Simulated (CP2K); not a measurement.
The system is BPt.

```xyz
2
Lattice="3.2035 0.0000 0.0000 -0.0384 3.2033 0.0000 -1.5826 -1.6016 2.2787" Properties=species:S:1:pos:R:3 pbc="T T T"
B     1.5826    1.6016    0.0000
Pt    0.0000    0.0000    0.0000
```

The cell was built by a generator and needn't be a form met in nature.

Base run:

- Program: CP2K 2026.2
- Functional: BLYP
- Dispersion: D4
- Potentials or basis: GTH_POTENTIALS B GTH-BLYP-q3, Pt GTH-PBE-q18; TZVP-MOLOPT-PBE-GTH basis
- Density cutoff: 6123 eV
- k mesh: 12 × 12 × 12
- Occupations: fermi-dirac, width 0.05 eV
- Spin: no spin polarisation

Its results: band gap on the k mesh none (metal or under the smearing width); pressure -2.0 GPa.

Problem. After a change of settings the same cell gave: band gap on the k mesh none (metal or under the smearing width); pressure 2.4 GPa. Which change was it?
A. dispersion from D4 to D3(BJ)+ATM
B. dispersion from D4 to D3
C. dispersion from D4 to D3(BJ)
D. dispersion from D4 to none

Solution. B.

Caveats: the potentials were made for another functional, which shifts forces and pressure; the basis of atomic orbitals isn't converged, which shifts pressures, moduli and gaps; pairwise dispersion overbinds metals, which lowers pressure and volume.

Run times: 5 timed runs behind this (inputs of 2 atoms) took 2.1 to 2.7 min of wall time each (median 2.1 min), on one thread of Arm Neoverse V2. For example: BLYP single point, 2.1 min; BLYP+D3 single point, 2.1 min; BLYP+D3(BJ) single point, 2.1 min; BLYP+D4 single point, 2.2 min. Each time covers all that its run computed. The hosts were shared, so the times are rough.
